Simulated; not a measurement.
# Notes on Na3PaF8

```xyz
12
Lattice="0.0378 5.6897 0.0508 5.4427 0.0378 -0.0725 2.8125 2.8131 -5.4410" Properties=species:S:1:pos:R:3 pbc="T T T"
Pa    5.4490    5.5538   -0.1129
Na    5.5060    2.9189   -2.7689
Na    2.9453    5.8436   -2.6219
Na    5.6667    5.8828   -5.3758
F     3.9680    3.9728   -4.2562
F     6.9088    4.0238   -4.2782
F     7.0650    7.2270   -3.8531
F     4.3320    7.0417   -4.2686
F     1.2210    4.5790   -1.3530
F     4.2270    4.3533   -1.2446
F     3.8401    1.5381   -1.3133
F     1.2745    1.3167   -1.5684
```

Single point with r2SCAN, no spin polarisation. Cutoff 500 eV, PAW datasets, 4×4×4 (shifted by 0, 0, 0.5 steps) k mesh, fermi-dirac filling (width 0.0113 eV).

Problem. Give the Bader charges.

Solution. Bader charges in e: Na +0.91, Pa +3.26, F -0.81 to -0.69. In the mean Pa gives up most and F takes most.

Problem. Describe some of the short contacts.

Solution. Pa–F at 2.02 Å: least valence density 1.02 e/Å³ and ELF 0.36 there. Na–F at 2.09 Å: least valence density 0.23 e/Å³ and ELF 0.03 there, a closed-shell (ionic or weak) contact. F–F at 2.29 Å: least valence density 0.18 e/Å³ and ELF 0.04 there, a closed-shell (ionic or weak) contact. Both are smooth PAW fields, read partly inside the augmentation spheres.

Problem. Which orbitals make up the band edges?

Solution. Within 0.7 eV of the edges, the states project mainly on F p (96 %) below the gap and on Pa f (90 %) above it.

Problem. What is the band gap?

Solution. The gap on the k mesh is 3.21 eV; the mesh may miss the band edges, so the true gap of this level can be smaller.

Origin: a known structure type with other elements, at an estimated volume, so it need not be a known compound. Caveats: an odd or shifted mesh can miss the band edges, so this level's true gap may be smaller; atoms or cell far from equilibrium.

Cost: the run behind this (12 atoms in its input) needed 2.5 min of wall time on one thread (processor not recorded). The program was a development build.
